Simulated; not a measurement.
An input:

```yaml
crystal:
  lattice:
    - [4.2028053109, 0.0, 0.0]
    - [-2.1014026555, 3.6397361664, 0.0]
    - [0.0, 0.0, 2.493770704]
  atoms:
    - { symbol: Pd, position: [0.0, 1.0, 0.0], spin: 0.5 }
    - { symbol: Pd, position: [0.3333333333, 0.6666666667, 0.5], spin: 0.5 }
    - { symbol: Pd, position: [0.6666666667, 0.3333333333, 0.5], spin: 0.5 }
hamiltonian:
  xc: lda
  pseudopotentials:
    kind: paw
    paw:
      Pd: "pseudopotentials/Pd.paw"
basis:
  ecutwfc: 420
  fft_grid_basis: typed
kpoints:
  mp_grid: { grid: [9, 9, 14], shift: [0, 0, 0] }
magnetization:
  spin_polarized: true
scf:
  occupations: { method: fermi_dirac, width: 0.05 }
  lower_state_search: "off"
output:
  stress: true
  write_density: true
  write_potential: true
  elf: true
  volumetric_format: npy
```

Output

```
Warning: the record states the generating functional pbe (its physics header spells it `PBE`), which answers neither for hamiltonian.xc's functional nor for the lda family's — results may be inconsistent (PPs are generated against a specific XC)
Engine: dft, aarch64-unknown-linux-gnu
Pseudopotentials: kind: paw
Pseudopotential: Pd, paw, valence charge 18, recommended cutoff 420 eV (normal) 
Functional definition: SPW92
  exchange = slater_x
  correlation = pw_c
Crystal: 3 atoms, lattice volume = 38.147 Å³
Basis set: ecut = 420 eV, 723 PW (Γ)
Bands: 34, of which v1, the nominal top of the filled ones, is band 27 counted from 1 (26 counted from 0)
Symmetry: 24 space group operations
Space group: P6/mmm (ITA 191), of the structure as read, at distance tolerance 3.4e-5 Å
Magnetic group: BNS 191.233 (UNI 1463), of the structure as read, at distance tolerance 3.4e-5 Å
k-points: 96 of 1134
Non-local potential: Pd, projectors of the file, l = 0: 2, l = 1: 2, l = 2: 2, l = 3: 1
PAW form: soft (Blöchl's): semilocal exchange-correlation on the pseudo side does not see the compensation charge
PAW frozen core: Pd, regenerated for the run's functional, and the local potential with it (the file was generated under x = pbe(κ = 0.804, μ = 0.2195149727645171), c = pbe(β = 0.06672455060314922))
PAW one-centre angular grid: Pd, 590 points (default); XC on 64 Gauss nodes
Initial density: superposition of atomic densities (chi_scale 0.1, normalization cell)
Starting moments: Σ|m| = 1.5 μB on 3 of 3 sites
Initial wavefunctions: pseudopotential atomic-orbital guess
Functional: x = slater, c = lda
SCF iter   1: F=—  HF=-20535.844821 eV  |F-HF|=—  |Δ(HF+E_count)|=         —  Δρ=9.78e-2 (↑9.78e-2 ↓7.39e-2)  dr2=9.92e0  dr2_m=1.09e-1  M=0.844 μB ∫|m|=0.852 μB  β_m=0.30  ethr=3.10e-3  ⟨swp⟩=6.0  Hψ=25812  notcnv=0
SCF iter   2: F=—  HF=-20533.931629 eV  |F-HF|=—  |Δ(HF+E_count)|=    1.91e0  Δρ=6.20e-2 (↑6.20e-2 ↓4.46e-2)  dr2=3.66e0  dr2_m=7.06e-2  M=0.757 μB ∫|m|=0.770 μB  β_m=0.30  ethr=3.10e-3  ⟨swp⟩=2.0  Hψ=11586  notcnv=0  defer=221
SCF iter   3: F=—  HF=-20532.802846 eV  |F-HF|=—  |Δ(HF+E_count)|=    1.13e0  Δρ=2.10e-2 (↑1.58e-2 ↓2.10e-2)  dr2=1.26e-1  dr2_m=5.12e-2  M=0.658 μB ∫|m|=0.672 μB  β_m=0.30  ethr=3.10e-3  ⟨swp⟩=2.2  Hψ=10369  notcnv=0  defer=221
SCF iter   4: F=—  HF=-20532.821274 eV  |F-HF|=—  |Δ(HF+E_count)|=   1.84e-2  Δρ=1.95e-2 (↑1.43e-2 ↓1.95e-2)  dr2=2.98e-1  dr2_m=4.67e-2  M=0.553 μB ∫|m|=0.570 μB  β_m=0.30  ethr=2.34e-4  ⟨swp⟩=2.8  Hψ=12076  notcnv=0  defer=236
SCF iter   5: F=—  HF=-20532.804324 eV  |F-HF|=—  |Δ(HF+E_count)|=   1.70e-2  Δρ=9.33e-3 (↑9.33e-3 ↓7.96e-3)  dr2=2.48e-3  dr2_m=2.57e-2  M=0.530 μB ∫|m|=0.544 μB  β_m=0.30  ethr=2.34e-4  ⟨swp⟩=3.0  Hψ=11588  notcnv=0  defer=236
SCF iter   6: F=—  HF=-20532.808175 eV  |F-HF|=—  |Δ(HF+E_count)|=   3.85e-3  Δρ=7.56e-3 (↑7.30e-3 ↓7.56e-3)  dr2=1.65e-4  dr2_m=1.92e-2  M=0.478 μB ∫|m|=0.492 μB  β_m=0.30  ethr=4.60e-6  ⟨swp⟩=2.1  Hψ=9130  notcnv=0  defer=234
SCF iter   7: F=—  HF=-20532.811794 eV  |F-HF|=—  |Δ(HF+E_count)|=   3.62e-3  Δρ=6.41e-3 (↑6.40e-3 ↓6.41e-3)  dr2=9.14e-6  dr2_m=1.44e-2  M=0.434 μB ∫|m|=0.447 μB  β_m=0.30  ethr=3.06e-7  ⟨swp⟩=2.1  Hψ=11040  notcnv=0  defer=234
...
SCF 1 converged in 19 iterations: F = -20532.821017 eV  dr2 = 2.80e-11
SCF converged after 19 iterations
Magnetization: 0.0000 μB (27.0000 up, 27.0000 down)
Absolute magnetization: 0.0000 μB (∫|ρ↑−ρ↓|, with the PAW one-centre terms)
Spin contamination: 0.0000 ħ² per cell (⟨S²⟩ above its minimum at these occupations)
Per-site moments (μB) at R_I (Å): [(1.0720207939765591e-6, 1.0286804154000002), (6.406974954661329e-7, 1.0009274457599389), (6.406974954661324e-7, 1.0009274457599389)]
Free energy (F): -20532.821017 eV
Harris-Foulkes:  -20532.821017 eV  (|F-HF|=2.91e-11)
Internal energy: -20532.776272 eV  (E = F + TS)
E sigma→0 (E₀):  -20532.798644 eV
Entropy (-TS):   -0.044745 eV (-14.915 meV/atom)
Fermi energy:    23.746404 eV
--- Per-component energies (eV) ---
  E_band       = -225.956790
  E_kinetic    = 1556.486237
  E_local      = -4657.771363  (includes V_loc(G=0)·N_el)
  E_nonlocal   = 669.339336
  E_hartree    = 1923.180620
  E_xc         = -509.455155
  E_vxc        = -642.395829  (∫ρ·V_xc dr)
  E_paw        = -10869.923920  (= ΣΔE_a)
  E_vpaw       = -997.977030  (= ΣTr[D̂ρ^β])
  E_aug_tail   = 0.000620  (compensation charges beyond the density's cutoff)
  E_ewald      = -8646.674848
  E_core_change = 2.042201  (= ΣΔE_core)
  E_smearing   = -0.044745  (= −TS)
  E_closure    = 0.000000  (closes the sum)
  Σ components = -20532.821017   (vs F -20532.821017, Δ=0.00e0)
--- Stress (GPa, compression-positive) ---
       38.511114      -0.000000      -0.000000
       -0.000000      38.511114      -0.000000
       -0.000000      -0.000000      40.058088
  P = ⅓ Tr σ = 39.0268 GPa (390.268 kbar)
--- Band table (eV; the first three rows and the last of 192) ---
  k-point 0 ↑: bands = ["-60.7899", "-60.6431", "-60.4798", "-26.8126", "-26.8126", "-26.4477", "-26.4477", "-26.2749", "-26.1452", "-26.0911", "-26.0911", "-26.0426", "15.3027", "17.1526", "19.1200", "19.5752", "19.6007", "19.6007", "19.6315", "19.6315", "20.6847", "20.6847", "21.7413", "21.7413", "21.8677", "21.8677", "24.0147", "24.0147", "32.1394", "32.1394", "32.1502", "32.1502", "32.9684", "33.3004"]
  k-point 1 ↑: bands = ["-60.7863", "-60.6399", "-60.4768", "-26.8091", "-26.8091", "-26.4404", "-26.4404", "-26.3051", "-26.1746", "-26.0925", "-26.0925", "-26.0745", "15.4578", "17.3131", "19.3357", "19.4811", "19.4811", "19.5335", "19.5335", "19.7352", "20.5934", "20.5934", "21.8347", "21.8347", "21.8843", "21.8843", "23.9300", "23.9300", "32.2880", "32.2880", "32.3413", "32.3413", "32.9951", "33.3316"]
  k-point 2 ↑: bands = ["-60.7760", "-60.6310", "-60.4685", "-26.7993", "-26.7993", "-26.4193", "-26.4193", "-26.3894", "-26.2566", "-26.1635", "-26.0973", "-26.0973", "15.8953", "17.7685", "19.1173", "19.1173", "19.2660", "19.2660", "19.9632", "20.2208", "20.4994", "20.4994", "21.7223", "21.7223", "22.1668", "22.1668", "23.7397", "23.7397", "32.6872", "32.6872", "32.8611", "32.8611", "33.0828", "33.4197"]
  k-point 95 ↓: bands = ["-60.6472", "-60.6472", "-60.4193", "-26.9107", "-26.8182", "-26.8182", "-26.5608", "-26.4868", "-26.4868", "-26.1710", "-26.1710", "-26.1649", "16.9664", "18.4796", "18.4796", "18.6185", "18.9235", "18.9235", "20.0796", "20.0796", "21.1423", "21.1423", "21.4965", "23.8233", "23.8901", "24.4184", "24.4184", "26.5433", "29.1835", "29.1835", "32.4648", "32.4648", "33.0704", "39.9233"]
```

Run time: the run behind this (3 atoms in its input) needed 18 s (wall time) on 2 threads of Arm Neoverse V1. The host was shared, and the program was a development build.
